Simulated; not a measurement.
TiS2, ZrS2, HfS2: one prototype (1T monolayer), with Ti, Zr, Hf on the same site. Each was relaxed with r2SCAN, and the gaps are read on those cells (d direct, i indirect). Simulated, non-magnetic, generated structures, which need not be known phases.

```tsv
compound	a (Å)	gap, PBE (eV)	gap, r2SCAN (eV)	gap, HSE06 (eV)
TiS2	3.425	0.13 i (Γ → M)	0.35 i (Γ → M)	0.84 i (Γ → M)
HfS2	3.649	1.34 i (Γ → M)	1.69 i (Γ → M)	2.19 i (Γ → M)
```

(1) Fill in the row for ZrS2.

Answers

(1)

| compound | a (Å) | gap, PBE (eV) | gap, r2SCAN (eV) | gap, HSE06 (eV) |
| --- | --- | --- | --- | --- |
| ZrS2 | 3.693 | 1.25 i (Γ → M) | 1.59 i (Γ → M) | 2.08 i (Γ → M) |

Zr is surrounded by 6 S at 2.57 Å; S is surrounded by 3 Zr at 2.57 Å.

Spin-orbit coupling is left out, which matters wherever the heavy atoms make up the band edges.

The meshes of the hybrids are coarse, so their gaps aren't converged to the digits shown.

Timing: 10 of the runs behind this (inputs of 3 atoms) took 3.7 to 27 s of wall time each (median 8 s), on 2 threads of AMD EPYC 7R13 (Zen 3), plus one NVIDIA H100 GPU for 6 of the runs. The hosts were shared with other jobs. The program was a development build.
